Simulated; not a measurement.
# What a trial cell of Dy2Ti relaxes into

Method: DFT PBE, scalar-relativistic, plane waves, PAW, and for the lanthanide a 4f-in-core norm-conserving potential. Cutoff 630 eV, Gaussian smearing, Γ-centred meshes. Cell and atoms relax first on a coarse mesh, the cell is then made exact in the group found at 0.06 to 0.08 Å, and last on a converged mesh; the steps can't lower the symmetry of their start. No spin polarisation.

The cell of Dy2Ti is invented: species swapped into a database cell of Ta2H (P-4m2, No. 115), with Dy on the Ta sites and Ti on the H sites. Its size is a rough estimate.

```cif
data_structure
_symmetry_space_group_name_H-M 'P-4m2'
_symmetry_Int_Tables_number 115
_cell_length_a 3.9394
_cell_length_b 3.9394
_cell_length_c 3.9834
_cell_angle_alpha 90.000
_cell_angle_beta 90.000
_cell_angle_gamma 90.000
_cell_volume 61.82
loop_
_atom_site_label
_atom_site_type_symbol
_atom_site_symmetry_multiplicity
_atom_site_Wyckoff_symbol
_atom_site_fract_x
_atom_site_fract_y
_atom_site_fract_z
_atom_site_occupancy
Dy1 Dy 2 g 0.50000 0.00000 0.74132 1
Ti1 Ti 1 a 0.00000 0.00000 0.00000 1
```

Energies over the elements count from the elements' standard structures at the same level, with no fitted energy shifts.

Task: Where does the relaxation end?

Result: The symmetry stays P-4m2 (No. 115). The volume per atom grows by 42.1 %, from 20.6 to 29.3 Å³. The shortest distance goes from 2.22 Å (Dy–Ti) to 2.95 Å (Dy–Ti). The ratio c/a of the conventional cell changes by a factor of 0.62. The end is written in a standard setting, so origin, axes and order of atoms can differ from the start's. Conventional cell: a = 5.203 Å, c = 3.245 Å. Dy has 2 Ti at 2.95 Å, 2 Ti at 3.19 Å, 2 Dy at 3.24 Å and 4 Dy at 3.71 Å; around Ti lie 4 Dy at 2.95 Å, 4 Dy at 3.19 Å and 2 Ti at 3.24 Å.

```cif
data_structure
_symmetry_space_group_name_H-M 'P 1'
_symmetry_Int_Tables_number 1
_cell_length_a 5.2032
_cell_length_b 5.2032
_cell_length_c 3.2446
_cell_angle_alpha 90.000
_cell_angle_beta 90.000
_cell_angle_gamma 90.000
_cell_volume 87.84
loop_
_atom_site_label
_atom_site_type_symbol
_atom_site_fract_x
_atom_site_fract_y
_atom_site_fract_z
_atom_site_occupancy
Dy1 Dy 0.50000 0.00000 0.57062 1
Dy2 Dy 0.00000 0.50000 0.42938 1
Ti1 Ti 0.00000 0.00000 0.00000 1
```

Task: How does it come out in energy, and is it a metal?

Result:

| Property | Result |
| --- | --- |
| Formation energy | +0.46 eV/atom |
| Gap on the 8×8×12 mesh of the 3-atom cell | 0 eV (a metal) |

The separate elements lie lower, so it is unstable against them.

The last run used Gaussian smearing of 0.10 eV. Trial moments died out on the coarse mesh, so the last step has no spin; another magnetic start might hold. A structure relaxed within its symmetry needn't be a true minimum. Another cell of the same search, in P6/mmm, lies 153 meV/atom lower, so this cell isn't the stable form at this level.

The lanthanide is trivalent by construction, without f bands, f moments or other valences. The reference runs of the other elements, and any phases without the lanthanide, used 420 eV, which shifts energies against them by under 10 meV/atom. The lanthanide's reference is the lowest of its hcp, dhcp and fcc cells.

Wall-clock times with 3 atoms in the input, where recorded: PBE single point, 50 s; PBE cell relaxation (3 runs), 1.7 to 11 min each. They ran on one thread of Arm Neoverse V2. Launch command: `dft run input.yaml --threads 1 --pin off --max-ram 2816MiB --backend cpu --events-out ev --progress --plain --runs-dir out`. The times give a sense of scale, and aren't a controlled comparison. The hosts were shared with other jobs. The program was a development build.
